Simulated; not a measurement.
# HfN/GaN/W: conductance against the thickness of the layer, part 4 of 7

Aim: the conductance of HfN/GaN/W junctions as the barrier thickens. The lower electrode is HfN rock salt(001), the upper one W bcc(001); the barrier is GaN zinc blende(001) (Ga and Ga faces). In the first transport cell, after relaxation, the nearest pair of electrode and barrier is Hf–Ga at 3.03 Å, at a slant, at the lower face and W–Ga at 2.83 Å, at a slant, at the upper one. All share a net of side 3.203 Å, which strains the lower electrode by +0.0 %, the upper one by +1.0 % and the barrier by -0.4 %, against typed lattice constants near PBE's. The first steps treat the bulk electrodes alone.

PBE DFT, plane waves, PAW files (the session's first sound run).

So far, transmission at the Fermi level (a spin, zone mean): step 5 (T(E) of the junction) 3.6e-4. Also channels of the lower lead: step 5 1.44.

### 6. Conductance on a fine mesh, atomic planes in the barrier 5, gap between the electrodes 9.07 Å

Level of this step: PBE DFT, plane waves, PAW files; ballistic transmission by layer matching between semi-infinite leads.

System of this step: HfN/GaN/W. The cell holds 40 atoms: 14 N, 12 Hf, 3 Ga and 11 W. Cell: a = 3.203 Å, b = 3.203 Å, c = 63.793 Å, α = 90.0°, β = 90.0°, γ = 90.0°. Regions: left electrode, 24 atoms (12 N and 12 Hf); barrier, 5 atoms (3 Ga and 2 N); right electrode, 11 atoms (11 W). Vacuum lies along c.

The conductance needs T(E) within ten thermal energies of the Fermi level, on steps under 1.5 kT, and a finer mesh (26×26), since the current can rest on few wavevectors.

input.yaml

```yaml
crystal:
  lattice:
    - [3.203, 0.0, 0.0]
    - [0.0, 3.203, 0.0]
    - [0.0, 0.0, 63.793347335]
  atoms:
    - { symbol: "N", position: [0.5, 0.5, 0.1097293102] }
    - { symbol: Hf, position: [0.0, 0.0, 0.1097293102] }
    - { symbol: "N", position: [0.0, 0.0, 0.145423095] }
    - { symbol: Hf, position: [0.5, 0.5, 0.145423095] }
    - { symbol: "N", position: [0.5, 0.5, 0.1811168797] }
    - { symbol: Hf, position: [0.0, 0.0, 0.1811168797] }
    - { symbol: "N", position: [0.0, 0.0, 0.2168106645] }
    - { symbol: Hf, position: [0.5, 0.5, 0.2168106645] }
    - { symbol: "N", position: [0.5, 0.5, 0.2525044492] }
    - { symbol: Hf, position: [0.0, 0.0, 0.2525044492] }
    - { symbol: "N", position: [0.0, 0.0, 0.2881982339] }
    - { symbol: Hf, position: [0.5, 0.5, 0.2881982339] }
    - { symbol: "N", position: [0.5, 0.5, 0.3238920187] }
    - { symbol: Hf, position: [0.0, 0.0, 0.3238920187] }
    - { symbol: "N", position: [0.0, 0.0, 0.3595858034] }
    - { symbol: Hf, position: [0.5, 0.5, 0.3595858034] }
    - { symbol: "N", position: [0.5, 0.5, 0.3952795882] }
    - { symbol: Hf, position: [0.0, 0.0, 0.3952795882] }
    - { symbol: "N", position: [0.0, 0.0, 0.4309733729] }
    - { symbol: Hf, position: [0.5, 0.5, 0.4309733729] }
    - { symbol: "N", position: [0.5, 0.5, 0.4666671577] }
    - { symbol: Hf, position: [0.0, 0.0, 0.4666671577] }
    - { symbol: "N", position: [0.0, 0.0, 0.5001110037] }
    - { symbol: Hf, position: [0.5, 0.5, 0.5040813605] }
    - { symbol: Ga, position: [0.5, 0.0, 0.5443337942] }
    - { symbol: "N", position: [0.0, 0.0, 0.5629241892] }
    - { symbol: Ga, position: [0.0, 0.5, 0.580639059] }
    - { symbol: "N", position: [0.5, 0.5, 0.5986156788] }
    - { symbol: Ga, position: [0.5, 0.0, 0.6177526485] }
    - { symbol: W, position: [0.0, 0.5, 0.644303972] }
    - { symbol: W, position: [0.5, 0.0, 0.6666368666] }
    - { symbol: W, position: [0.0, 0.5, 0.6914850692] }
    - { symbol: W, position: [0.5, 0.0, 0.7163332717] }
    - { symbol: W, position: [0.0, 0.5, 0.7411814743] }
    - { symbol: W, position: [0.5, 0.0, 0.7660296769] }
    - { symbol: W, position: [0.0, 0.5, 0.7908778795] }
    - { symbol: W, position: [0.5, 0.0, 0.815726082] }
    - { symbol: W, position: [0.0, 0.5, 0.8405742846] }
    - { symbol: W, position: [0.5, 0.0, 0.8654224872] }
    - { symbol: W, position: [0.0, 0.5, 0.8902706898] }
kpoints:
  mp_grid: { grid: [8, 8, 1] }
scf:
  occupations: { method: fermi_dirac, width: 0.1 }
  max_iter: 150
hamiltonian:
  xc: pbe
output:
  transmission:
    kmesh: [26, 26]
    e_range: [-0.26, 0.27]
    de: 0.0375
    leads: [[10, 12], [34, 35]]
```

The run is started by

```bash
> dft run input.yaml --threads 8 --pin off --max-ram 24576MiB --backend cpu --events-out ev --progress --plain --runs-dir out
```

Numbers of over 12 decimals in the logs are rounded to 6 here.

Output:

```text
[...]
Crystal: 40 atoms, lattice volume = 654.469 Å³
Basis set: ecut = 420 eV, 12813 PW (Γ)
Bands: 345, of which v1, the nominal top of the filled ones, is band 288 counted from 1 (287 counted from 0)
Symmetry: 4 space group operations
[...]
k-points: 25 of 64
[...]
SCF iter   1: F=—  HF=-319651.648447 eV  |F-HF|=—  |Δ(HF+E_count)|=         —  Δρ=1.61e-2  dr2=6.67e2  ethr=1.77e-3  ⟨swp⟩=6.8  Hψ=34009  notcnv=0  defer=150
[...]
SCF iter  12: F=-319650.121367 eV  HF=-319650.121367 eV  |F-HF|=2.05e-8  |Δ(HF+E_count)|=   1.40e-8  Δρ=9.25e-7  dr2=2.28e-8  ethr=1.74e-11  ⟨swp⟩=14.5  Hψ=35854  notcnv=0
SCF 1 converged in 12 iterations: F = -319650.121367 eV  dr2 = 2.28e-8
[...]
transmission: 942 of 9408 steps passed
transmission: 1886 of 9408 steps passed
[...]
transmission: 9408 of 9408 steps passed
SCF converged after 12 iterations
Free energy (F): -319650.121367 eV
[...]
Internal energy: -319649.564151 eV  (E = F + TS)
E sigma→0 (E₀):  -319649.842759 eV
Entropy (-TS):   -0.557216 eV (-13.930 meV/atom)
Fermi energy:    16.417774 eV
[...]
--- Band table (eV; the first three rows and the last of 25) ---
  k-point 0: bands = [... 284 lower, 15.5036, 15.5062, 15.7663, 15.7914, 15.7920, 15.8349, 15.9546, 16.0169, ... 53 higher]
  k-point 1: bands = [... 284 lower, 15.7278, 15.8043, 15.8129, 15.8643, 16.1507, 16.2134, 16.2827, 16.2949, ... 53 higher]
  k-point 2: bands = [... 284 lower, 16.2167, 16.3106, 16.4326, 16.4650, 16.6888, 16.7205, 16.7673, 16.8130, ... 53 higher]
  k-point 24: bands = [... 284 lower, 15.6902, 15.9307, 16.0664, 16.1605, 16.4935, 16.5425, 16.6993, 16.8501, ... 53 higher]
--- Transmission ---
  basis      : 89 plane waves across, 48 finite elements along
  points     : 196, standing for a mesh of 26 x 26
  filling    : by the input's occupations and mesh, since the crystals that have channels conduct as metals do. If one of these is a semiconductor, that mesh has misplaced its level
[...]
filled         : 14.1 meV under the level at which it is neutral
    channels       : 1.408284e0 a spin
    conductance    : 1.0523e15 S/m² at 300 K; may be off by some 0.0 % by where its bands' edges are placed, 4.2 % from the k-mesh, 0.5 % from the distance to neutral
    slowest decay  : 0.0040 /Å at (0.0385, 0.1154)
[...]
filled         : 34.9 meV under the level at which it is neutral
    channels       : 1.215976e0 a spin
[...]
slowest decay  : 0.0164 /Å at (0.2692, 0.2692)
  junction   : crystal 0 to crystal 1, 18.83 to 48.77 Å
    transmission   : 1.206735e-2 a spin
    conductance    : 7.7289e12 S/m² at 300 K (6.0245e12 on every other point, 7.5369e12 on every other energy)
    error estimate : 2.5 % from the energy spacing and 0.6 % from band edges of the leads and from resonances (wavevectors taken as independent; lower de), 48.9 % from the k-mesh, 31.2 % from the steps of its leads' Hamiltonians or their offsets (lay more layers), 5.9 % from the distance to neutral
    resistance     : 1.2837e-1 Ω µm² beyond half of each lead's own
```

The job ended after 3.3 min (8 threads of Intel Xeon 6975P-C (Granite Rapids), shared host; peak memory 9.9 GiB; 21 min of CPU time).

Numbers from this step:

| Property | Result |
| --- | --- |
| free energy | -319650.1214 eV |
| Fermi energy | 16.42 eV |
| transmission at the Fermi level (a spin, zone mean) | 0.01207 |
| channels of the lower lead | 1.408 |
| channels of the upper lead | 1.216 |
| potential step in the lower lead | 9 meV |
| ballistic conductance of the lower lead | 1.05e15 S/m² |
| potential step in the upper lead | 25.2 meV |
| ballistic conductance of the upper lead | 9.23e14 S/m² |
| junction conductance | 7.73e12 S/m² |
| error estimates by source, in the log's order | 2.5, 0.6, 48.9, 31.2, 5.9 % |
| resistance-area product beyond the leads | 0.1284 Ω um² |

One spin. Transmission, zone mean against energy, zero at the Fermi level:

```csv
energy (eV),"transmission, zone mean"
-0.260,0.0250
-0.223,0.0235
-0.185,0.0187
-0.147,0.0150
-0.110,0.0122
-0.072,0.00972
-0.035,0.00935
0.003,0.0121
0.040,0.00907
0.077,0.00822
0.115,0.00909
0.152,0.00875
0.190,0.0109
0.228,0.0141
0.265,0.0126
```

One spin. Table of open channels, zone mean by energy, zero at the Fermi level:

```csv
energy (eV),lower lead,upper lead
-0.260,1.30,1.15
-0.223,1.30,1.15
-0.185,1.33,1.14
-0.147,1.36,1.14
-0.110,1.37,1.20
-0.072,1.36,1.22
-0.035,1.36,1.19
0.003,1.41,1.22
0.040,1.42,1.20
0.077,1.42,1.28
0.115,1.43,1.29
0.152,1.41,1.35
0.190,1.41,1.41
0.228,1.44,1.5
0.265,1.44,1.66
```

Transmission over k1 and k2. At 0.0025 eV from the Fermi level; zeros and values more than six decades under the largest are shown at that floor.

log10 of the mean of each cell; the least values stand at a floor. Values, 12 rows by 16 columns:
```
-1.5 -1.8 -6.3 -6.3 -6.3 -6.3 -0.9 -5.7 -6.3 -1.5 -1.0 -6.3 -6.3 -6.3 -2.5 -1.6
-6.3 -6.3 -6.3 -6.3 -6.3 -6.3 -1.7 -2.9 -6.3 -2.1 -1.8 -6.3 -6.3 -6.3 -6.3 -6.3
-6.3 -6.3 -6.3 -6.3 -4.2 -2.2 -1.7 -2.2 -3.1 -1.9 -1.8 -2.8 -6.3 -6.3 -6.3 -6.3
-6.3 -6.3 -6.3 -3.3 -3.0 -2.3 -1.8 -1.1 -1.3 -1.3 -2.0 -2.6 -2.9 -6.3 -6.3 -6.3
-3.1 -2.5 -1.8 -1.3 -2.0 -1.9 -1.5 -1.2 -1.4 -1.3 -1.6 -2.2 -1.6 -1.4 -2.0 -2.6
-6.3 -4.1 -2.5 -2.1 -2.3 -2.4 -2.2 -1.8 -2.1 -1.8 -2.4 -2.6 -2.1 -2.2 -3.0 -6.3
-3.9 -3.0 -1.7 -1.4 -1.9 -2.0 -1.7 -1.5 -1.6 -1.6 -1.8 -2.3 -1.6 -1.4 -2.1 -3.4
-3.2 -2.6 -2.7 -1.8 -2.4 -1.9 -1.6 -0.9 -1.1 -1.1 -1.7 -2.3 -2.1 -2.0 -2.5 -2.7
-6.3 -6.3 -6.3 -6.3 -3.6 -2.2 -1.9 -2.1 -2.6 -1.9 -1.9 -2.7 -4.4 -6.3 -6.3 -6.3
-6.3 -6.3 -6.3 -6.3 -6.3 -2.6 -1.9 -2.4 -3.7 -2.1 -2.0 -3.4 -6.3 -6.3 -6.3 -6.3
-1.8 -2.5 -6.3 -6.3 -6.3 -6.3 -0.9 -3.5 -6.3 -1.5 -1.0 -6.3 -6.3 -6.3 -6.3 -2.1
-1.7 -1.6 -6.3 -6.3 -6.3 -6.3 -1.6 -6.3 -6.3 -2.2 -1.8 -6.3 -6.3 -6.3 -2.1 -1.5
```
Columns: k1 (b1) from -0.5 to 0.462; rows upwards: k2 (b2) from -0.5 to 0.462.

G = 7.7e12 S/m² (1/G = 0.129 Ω µm²). The largest error estimate is 49 %, from the mesh across the current. In the worse lead the potential repeats within 25.2 meV, which the program flags as too much for a lead, so G carries that doubt. By hand, Landauer's formula with T at one energy: G = (e²/h) ΣT / A = 3.874e-5 S × 0.0241 / 10.26 Å² = 9.1e12 S/m², with T summed over both spins. The printed value averages T over the Fermi window and is 0.85 times this.

### 7. Conductance on a fine mesh, atomic planes in the barrier 7, gap between the electrodes 11.36 Å

System of this step: HfN/GaN/W. The cell holds 42 atoms: 15 N, 12 Hf, 4 Ga and 11 W. Cell: a = 3.203 Å, b = 3.203 Å, c = 66.077 Å, α = 90.0°, β = 90.0°, γ = 90.0°. Regions: left electrode, 24 atoms (12 N and 12 Hf); barrier, 7 atoms (4 Ga and 3 N); right electrode, 11 atoms (11 W). Vacuum lies along c.

Barrier layers are added or taken out in the middle, and the relaxed faces stay.

input.yaml

```yaml
crystal:
  lattice:
    - [3.203, 0.0, 0.0]
    - [0.0, 3.203, 0.0]
    - [0.0, 0.0, 66.0767059051]
  atoms:
    - { symbol: "N", position: [0.5, 0.5, 0.1059374844] }
    - { symbol: Hf, position: [0.0, 0.0, 0.1059374844] }
    - { symbol: "N", position: [0.0, 0.0, 0.1403978283] }
    - { symbol: Hf, position: [0.5, 0.5, 0.1403978283] }
    - { symbol: "N", position: [0.5, 0.5, 0.1748581721] }
    - { symbol: Hf, position: [0.0, 0.0, 0.1748581721] }
    - { symbol: "N", position: [0.0, 0.0, 0.209318516] }
    - { symbol: Hf, position: [0.5, 0.5, 0.209318516] }
    - { symbol: "N", position: [0.5, 0.5, 0.2437788599] }
    - { symbol: Hf, position: [0.0, 0.0, 0.2437788599] }
    - { symbol: "N", position: [0.0, 0.0, 0.2782392038] }
    - { symbol: Hf, position: [0.5, 0.5, 0.2782392038] }
    - { symbol: "N", position: [0.5, 0.5, 0.3126995477] }
    - { symbol: Hf, position: [0.0, 0.0, 0.3126995477] }
    - { symbol: "N", position: [0.0, 0.0, 0.3471598915] }
    - { symbol: Hf, position: [0.5, 0.5, 0.3471598915] }
    - { symbol: "N", position: [0.5, 0.5, 0.3816202354] }
    - { symbol: Hf, position: [0.0, 0.0, 0.3816202354] }
    - { symbol: "N", position: [0.0, 0.0, 0.4160805793] }
    - { symbol: Hf, position: [0.5, 0.5, 0.4160805793] }
    - { symbol: "N", position: [0.5, 0.5, 0.4505409232] }
    - { symbol: Hf, position: [0.0, 0.0, 0.4505409232] }
    - { symbol: "N", position: [0.0, 0.0, 0.4828290776] }
    - { symbol: Hf, position: [0.5, 0.5, 0.486662234] }
    - { symbol: Ga, position: [0.5, 0.0, 0.5255236974] }
    - { symbol: "N", position: [0.0, 0.0, 0.5434716794] }
    - { symbol: Ga, position: [0.0, 0.5, 0.560574391] }
    - { symbol: "N", position: [0.5, 0.5, 0.5779653852] }
    - { symbol: Ga, position: [0.5, 0.0, 0.5951607091] }
    - { symbol: "N", position: [0.0, 0.0, 0.6124859878] }
    - { symbol: Ga, position: [0.0, 0.5, 0.6309616569] }
    - { symbol: W, position: [0.5, 0.0, 0.6565954681] }
    - { symbol: W, position: [0.0, 0.5, 0.6781566232] }
    - { symbol: W, position: [0.5, 0.0, 0.7021461668] }
    - { symbol: W, position: [0.0, 0.5, 0.7261357104] }
    - { symbol: W, position: [0.5, 0.0, 0.750125254] }
    - { symbol: W, position: [0.0, 0.5, 0.7741147976] }
    - { symbol: W, position: [0.5, 0.0, 0.7981043412] }
    - { symbol: W, position: [0.0, 0.5, 0.8220938848] }
    - { symbol: W, position: [0.5, 0.0, 0.8460834284] }
    - { symbol: W, position: [0.0, 0.5, 0.870072972] }
    - { symbol: W, position: [0.5, 0.0, 0.8940625156] }
kpoints:
  mp_grid: { grid: [8, 8, 1] }
scf:
  occupations: { method: fermi_dirac, width: 0.1 }
  max_iter: 150
hamiltonian:
  xc: pbe
output:
  transmission:
    kmesh: [26, 26]
    e_range: [-0.26, 0.27]
    de: 0.0375
    leads: [[10, 12], [36, 37]]
```

Output:

```text
[...]
Crystal: 42 atoms, lattice volume = 677.895 Å³
Basis set: ecut = 420 eV, 13293 PW (Γ)
Bands: 356, of which v1, the nominal top of the filled ones, is band 297 counted from 1 (296 counted from 0)
Symmetry: 4 space group operations
[...]
k-points: 25 of 64
[...]
SCF iter   1: F=—  HF=-323819.489171 eV  |F-HF|=—  |Δ(HF+E_count)|=         —  Δρ=1.55e-2  dr2=6.62e2  ethr=1.77e-3  ⟨swp⟩=6.9  Hψ=34813  notcnv=0  defer=176
[...]
SCF iter  12: F=-323818.019026 eV  HF=-323818.019026 eV  |F-HF|=2.35e-8  |Δ(HF+E_count)|=   3.17e-8  Δρ=7.19e-7  dr2=2.89e-8  ethr=1.69e-11  ⟨swp⟩=13.8  Hψ=34327  notcnv=0
SCF 1 converged in 12 iterations: F = -323818.019026 eV  dr2 = 2.89e-8
[...]
transmission: 1007 of 9996 steps passed
transmission: 2003 of 9996 steps passed
[...]
transmission: 9996 of 9996 steps passed
SCF converged after 12 iterations
Free energy (F): -323818.019026 eV
[...]
Internal energy: -323817.463323 eV  (E = F + TS)
E sigma→0 (E₀):  -323817.741174 eV
Entropy (-TS):   -0.555703 eV (-13.231 meV/atom)
Fermi energy:    16.208361 eV
[...]
--- Band table (eV; the first three rows and the last of 25) ---
  k-point 0: bands = [... 293 lower, 15.2942, 15.2969, 15.5570, 15.5823, 15.5828, 15.6255, 15.7222, 15.7562, ... 55 higher]
  k-point 1: bands = [... 293 lower, 15.5184, 15.5950, 15.6035, 15.6566, 15.9424, 16.0072, 16.0449, 16.0855, ... 55 higher]
  k-point 2: bands = [... 293 lower, 16.0073, 16.1010, 16.2234, 16.2557, 16.4823, 16.5101, 16.5580, 16.6047, ... 55 higher]
  k-point 24: bands = [... 293 lower, 15.5400, 15.6936, 15.8675, 15.9517, 16.2851, 16.3135, 16.4902, 16.6418, ... 55 higher]
--- Transmission ---
  basis      : 89 plane waves across, 51 finite elements along
  points     : 196, standing for a mesh of 26 x 26
[...]
filled         : 13.4 meV under the level at which it is neutral
    channels       : 1.408284e0 a spin
[...]
slowest decay  : 0.0034 /Å at (0.0385, 0.1154)
[...]
filled         : 35.2 meV under the level at which it is neutral
    channels       : 1.215976e0 a spin
[...]
slowest decay  : 0.0165 /Å at (0.2692, 0.2692)
  junction   : crystal 0 to crystal 1, 18.83 to 51.06 Å
    transmission   : 1.778483e-3 a spin
[...]
resistance     : 7.7932e-1 Ω µm² beyond half of each lead's own
```

Wall time 3.5 min (8 threads); peak memory 11 GiB; 22 min of CPU time.

This step gave:

| Property | Result |
| --- | --- |
| free energy | -323818.0190 eV |
| Fermi energy | 16.21 eV |
| transmission at the Fermi level (a spin, zone mean) | 0.001778 |
| potential step in the lower lead | 8.9 meV |
| potential step in the upper lead | 24.9 meV |
| junction conductance | 1.28e12 S/m² |
| error estimates by source, in the log's order | 2, 2.2, 38, 29.7, 7.4 % |
| resistance-area product beyond the leads | 0.7793 Ω um² |

One spin. Transmission, zone mean against energy, zero at the Fermi level:

```csv
energy (eV),"transmission, zone mean"
-0.260,0.00597
-0.223,0.00488
-0.185,0.00329
-0.147,0.00262
-0.110,0.00215
-0.072,0.00174
-0.035,0.00174
0.003,0.00178
0.040,0.00152
0.077,0.00127
0.115,0.00129
0.152,0.00141
0.190,0.00145
0.228,0.00199
0.265,0.00235
```

One spin. Open channels, zone mean against energy, zero at the Fermi level:

```
energy (eV)  lower lead  upper lead
     -0.260        1.30        1.15
     -0.223        1.30        1.15
     -0.185        1.33        1.15
     -0.147        1.36        1.14
     -0.110        1.37        1.20
     -0.072        1.36        1.22
     -0.035        1.36        1.19
      0.003        1.41        1.22
      0.040        1.42        1.23
      0.077        1.42        1.28
      0.115        1.43        1.29
      0.152        1.40        1.35
      0.190        1.41        1.41
      0.228        1.44         1.5
      0.265        1.44        1.66
```

Transmission over k1 and k2. At 0.0025 eV from the Fermi level.

Ten even steps from '_' (0.00 × 1e-2) to '@' (3.95 × 1e-2):
```
..::______________________________________________::
::__________________::__________::__________________
____________________________________________________
____________________________________________________
____________________________________________________
____________________________________________________
__________________..::__________::..________________
__________________......______......________________
________________________@@__@@______________________
____@@..____....______..______..______....____..@@__
__________..--::______..======..______::--..________
______________..______....__....______..____________
____________________________________________________
______________..______....__....______..____________
__________..--::______..======..______::--..________
____@@..____....______..______..______....____..@@__
________________________@@__@@______________________
__________________......______......________________
__________________..::__________::..________________
____________________________________________________
____________________________________________________
____________________________________________________
____________________________________________________
::__________________::__________::__________________
..::______________________________________________::
__..::__________________________________________::..
```
Columns: k1 (b1) from -0.5 to 0.462; rows upwards: k2 (b2) from -0.5 to 0.462.

G = 1.3e12 S/m² (1/G = 0.780 Ω µm²), 0.17 times the step before of this kind. The largest error estimate is 38 %, from the mesh across the current. In the worse lead the potential repeats within 24.9 meV, which the program lets pass, though it still puts 30 % of error on the junction's conductance through them.

(Part 4 of 7 ends here.)

[Logs are printed without paths, hosts, clocks, repeated set-up lines and the standing remarks that a program may print on its own settings, such as how far it seeks lower states.]

[Hosts, paths, dates, database ids (printed as entryN), source tags and the programs' standing remarks are cut or masked in the printed files.]
